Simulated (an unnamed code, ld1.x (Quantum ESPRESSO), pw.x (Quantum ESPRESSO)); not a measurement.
# Equation-of-state test of one ultrasoft potential (lead)

ld1.x (Quantum ESPRESSO) 7.5 input, shortened:

```
&input
   title='Pb', zed=82., rel=1, dft='PBE', iswitch=3,
   config='[Xe] 4f14 5d10 6s2 6p2'
 /
 &inputp
   pseudotype=3, tm=.true., lloc=-1, rcloc=1.45,
   nlcc=.true., new_core_ps=.true.,
   which_augfun='PSQ', rmatch_augfun=0.90
 /
6
6S  1  0   2.00   0.00  1.55  2.00  0.0
6S  1  0   0.00   1.75  1.55  2.00  0.0
6P  2  1   2.00   0.00  2.00  2.20  0.0
6P  2  1   0.00   3.10  2.00  2.20  0.0
5D  3  2  10.00   0.00  1.20  1.65  0.0
5D  3  2   0.00  -0.90  1.20  1.65  0.0
 &test
   configts(1)='5d10 6s2 6p2'
 /
```

Atomic tests: cutoffs needed: 45 Ry and 80 Ry (the cutoffs (Ry, on a coarse ladder) from which the occupation-weighted sum of valence levels, in a spherical-Bessel basis at the reference potential, stays within 10 and 1 mRy of its value at 400 Ry); ghost test: ghost states, extra bound levels that the all-electron valence spectrum of the same l lacks: s at -166.7 eV, p at -20.1 eV; a true bound ghost makes a file unfit for plane-wave use (spherical-Bessel basis up to 400 Ry, 20 bohr box); largest excitation error: -71 meV (all-electron minus pseudo) for 5d9 6s2 6p2, out of 7 test configurations.

Crystal test: sc Pb in pw.x 7.5, no spin, 10³ k-points, Fermi–Dirac smearing 0.01 Ry, cutoffs 100/800 Ry. The reference is all-electron LAPW (unnamed code) with the same functional, mesh and smearing; V0 and B0 come from Birch–Murnaghan fits to the pressures at five volumes. Errors are pseudo minus all-electron; Δ is the rms difference of the E(V) curves that follow from these fits, minima aligned, over ±6 % about the mean V0. Mesh and smearing are coarse, so the numbers serve the comparison and aren't converged zero-temperature values; the lattice is a test structure that the element need not adopt.

All-electron: a0 = 3.254 Å (V0 = 34.44 Å³/atom), B0 = 34.9 GPa.

Task: How far does the potential miss the all-electron equation of state?

Result: mean pressure error (GPa): -3.32. The pressure does not cross zero within the volumes sampled, so no fit is given. This is a poor potential for the solid. The pseudo pressure rises with volume over the whole range, a mechanical instability. Note: ghost states, extra bound levels that the all-electron valence spectrum of the same l lacks: s at -166.7 eV, p at -20.1 eV. A true bound ghost makes a file unfit for plane-wave use.

```tsv
V (Å³/atom)	P all-electron (GPa)	P pseudo (GPa)
32.825	1.89	-3.61
33.689	0.81	-3.44
34.553	-0.11	-3.30
35.417	-0.91	-3.15
36.281	-1.60	-3.00
```

Task: At the middle volume, how do free energy and pressure move when the wave cutoff is lowered (ecutrho held at 800 Ry)?

Result:

```
cutoff (Ry)  shift of F (meV/atom)  shift of P (GPa)
         45                +3277.8            -48.23
         60                 +682.6            -12.28
         80                 +100.8             -1.40
```

The run at the middle volume (56 k-points, 13 iterations) took about 53 s on one core of a shared host (Neoverse-V2, 96 threads, 742 GiB, load 44).
